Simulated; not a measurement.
**Pressure against volume in HoMoN₂**

The structure comes from a generated guess, relaxed at this level; another structure or a mixture of phases may lie lower.

The calculation used DFT PBE, scalar-relativistic, plane waves, PAW, and for the lanthanide a 4f-in-core norm-conserving potential. Settings of the last relaxation (4-atom cell): 690 eV, 10×10×12 k points, Gaussian smearing of 0.10 eV, no spin polarisation.

```
CELL_PARAMETERS angstrom
3.98913 0.00000 0.00000
0.00000 3.98913 0.00000
0.00000 0.00000 3.21313
ATOMIC_POSITIONS crystal
Ho 0.50000 0.50000 0.00000
Mo 0.00000 0.00000 0.50000
N 0.50000 0.00000 0.50000
N 0.00000 0.50000 0.50000
```

The cell was set to several volumes, with shape and atoms relaxed at each where symmetry leaves them free. Pressure is positive in compression, and energies count from the lowest row. No row has a gap on its mesh.

```csv
row,V (Å³/atom),P (GPa),ΔE (meV/atom)
1,11.249,30.13,129.6
2,11.632,20.82,68.6
3,12.016,?,?
4,12.399,5.84,6.6
5,12.783,-0.02,0.0
6,13.166,-4.97,6.2
7,13.550,-9.21,23.3
8,14.061,-13.92,60.5
```

Question: Find B = −V·ΔP/ΔV from rows 4 and 6 and from rows 1 and 2, and from the two its slope B′ and its value B0 at zero pressure.

Answer: Rows 4 and 6 give −(12.399 + 13.166)/2 × (-4.97 − (5.84))/(13.166 − 12.399) = 180.2 GPa at a mean pressure of 0.44 GPa. Rows 1 and 2 give −(11.249 + 11.632)/2 × (20.82 − (30.13))/(11.632 − 11.249) = 278.1 GPa at a mean pressure of 25.48 GPa. So B′ = (278.1 − 180.2)/(25.48 − (0.44)) = 3.91 and B0 = 180.2 − 3.91 × (0.44) = 178.5 GPa. A third-order Birch–Murnaghan fit to all the energies gives B0 = 179.6 GPa and B′ = 4.5.

Question: Estimate the pressure and energy of row 3.

Answer: From row 5, V0 = 12.783 × (1 + (-0.02)/178.5) = 12.782 Å³/atom. Murnaghan's form P = (B0/B′)·[(V0/V)^B′ − 1] gives (178.5/3.91) × [(12.782/12.016)^3.91 − 1] = 12.48 GPa; the computed pressure is 12.74 GPa, so the estimate is off by -0.26 GPa. The work of compression from row 4, with the mean of the two pressures, gives ΔE = 6.6 + (12.48 + 5.84)/2 × (12.399 − 12.016)/160.2 × 1000 = 28.5 meV/atom (1 eV/Å³ = 160.2 GPa); the computed value is 28.6 meV/atom.

Trial moments died out on the coarse mesh, so the last step has no spin; another magnetic start might hold. All volumes keep the k mesh of the relaxed cell. A later test with randomly moved atoms came back to the same energy, though modes that don't fit the test's cell weren't probed.

The lanthanide is trivalent by construction, without f bands, f moments or other valences.

Wall-clock times with 4 atoms in the input, where recorded: PBE cell relaxation (2 runs), 38 s to 1.9 min each; PBE fixed-volume relaxation (7 runs), 82 s to 1.7 min each. They ran on one thread of Arm Neoverse V2. Launch command: `dft run input.yaml --threads 1 --pin off --max-ram 2816MiB --backend cpu --events-out ev --progress --plain --runs-dir out`. Each time covers all that its run computed. The hosts were shared with other jobs. The program was a development build.
